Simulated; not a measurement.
The calculation used DFT PBE, scalar-relativistic, plane waves, PAW. All cells share a 420 eV cutoff and Γ-centred k meshes spaced about 0.3 Å⁻¹ or finer (0.25 for metals, 2π included). Collinear spin where magnetic atoms keep a moment.

All energies are static (0 K, no zero-point motion).

Compare these two cells of SrAlO4, each relaxed at this level.

A. (ferromagnetic moments up to 0.4 μB)

Space group P4/mmm (No. 123). a = 3.591 Å, b = 3.591 Å, c = 5.910 Å, α = 90.00°, β = 90.00°, γ = 90.00°
```tsv
atom	site	symmetry	x	y	z
Sr	1d	4/mmm	0.5000	0.5000	0.5000
Al	1a	4/mmm	0.0000	0.0000	0.0000
O	2g	4mm	0.0000	0.0000	0.6260
O	2f	mmm.	0.5000	0.0000	0.0000
```

B. (ferromagnetic moments up to 0.4 μB)

Space group C2/m (No. 12). a = 6.524 Å, b = 4.093 Å, c = 6.301 Å, α = 90.00°, β = 110.63°, γ = 90.00°
```tsv
atom	site	symmetry	x	y	z
Sr	2c	2/m	0.0000	0.0000	0.5000
Al	2b	2/m	0.0000	0.5000	0.0000
O	4i	m	0.0981	0.5000	0.3092
O	4e	-1	0.2500	0.7500	0.0000
```

Question: Which would you expect to be lower, and how large is the difference?

Answer: A is lower, by 48 meV/atom. A has space group P4/mmm (No. 123), 12.7 Å³/atom and no gap on its mesh; B has space group C2/m (No. 12), 13.1 Å³/atom and no gap. Counting O atoms around Al and Sr (those within 1.25 times the shortest such distance or 1.15 times the sum of covalent radii; a plus sign parts nearer from farther groups), A has Sr 8, Al 4+2 and B has Sr 6, Al 6. A holds O–O pairs (shortest 1.49 Å, as in peroxide); in B the shortest O–O distance is 2.05 Å. The denser one is the lower, and pressure would at first widen the difference. In A, Sr is surrounded by 8 O at 2.65 Å; Al has 4 O at 1.80 Å and 2 O at 2.21 Å; O on a site of symmetry 4mm has 1 O at 1.49 Å, 1 Al at 2.21 Å and 4 Sr at 2.65 Å; 1 more site not described. In B, around Sr lie 6 O at 2.47–2.57 Å; around Al lie 6 O at 1.82–1.93 Å; O on a site of symmetry m has 1 Al at 1.82 Å and 3 Sr at 2.47–2.57 Å; 1 more site not described. Both come from trial cells of a structure search, whose lowest cell (P2/c, 14.3 Å³/atom) lies 106 meV/atom below the lower of the two.

Another magnetic order may lie lower. Cells relaxed within their symmetry can be saddle points. Some candidate types were left out of the draw beforehand, so a known form may be missing.

Run times: 3 of the runs behind this (PBE cell relaxation; inputs of 6 to 12 atoms) needed 2.6 to 8.2 min of wall time each, on one thread of Intel Xeon Platinum 8259CL (Skylake/Cascade Lake). Launch command: `dft run input.yaml --threads 1 --pin off --max-ram 2560MiB --backend cpu --events-out ev --progress --plain --runs-dir out`. The hosts were shared, and the program was a development build.
